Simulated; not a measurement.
Theory: DFT PBE, scalar-relativistic, plane waves, PAW. All cells share a 420 eV cutoff and Γ-centred k meshes spaced at most about 0.3 Å⁻¹ (about 0.25 or finer for metals, 2π included). No spin polarisation.

All energies are static (0 K, no zero-point motion).

Question: Which of these relaxed structures of IrRu₅ is the lowest in energy?
A.

Space group P-6m2 (No. 187). a = 2.726 Å, b = 2.726 Å, c = 12.944 Å, α = 90.00°, β = 90.00°, γ = 120.00°
| atom | site | symmetry | x | y | z |
| --- | --- | --- | --- | --- | --- |
| Ru | 2h | 3m. | 0.3333 | 0.6667 | 0.8300 |
| Ru | 1d | -6m2 | 0.3333 | 0.6667 | 0.5000 |
| Ru | 2i | 3m. | 0.6667 | 0.3333 | 0.3338 |
| Ir | 1e | -6m2 | 0.6667 | 0.3333 | 0.0000 |

B.

Space group Pmmm (No. 47). a = 2.699 Å, b = 3.822 Å, c = 8.102 Å, α = 90.00°, β = 90.00°, γ = 90.00°
```
atom  site  symmetry       x       y       z
  Ru    2t       mm2  0.5000  0.5000  0.1693
  Ru    2q       mm2  0.0000  0.0000  0.3348
  Ru    1h       mmm  0.5000  0.5000  0.5000
  Ir    1a       mmm  0.0000  0.0000  0.0000
```

Answer: A. The other, B, lies 76 meV/atom higher. Counting all near atoms (those within 1.25 times the shortest distance at each site): A has Ru 12, Ir 12; B has Ru 12, Ir 12. Both come from invented guesses. Shaken at random and relaxed again, B came back.

Spin–orbit coupling, which can matter for Ir, is left out. Cells without such a test can be saddle points. Some candidate types were left out of the draw beforehand, so a known form may be missing.
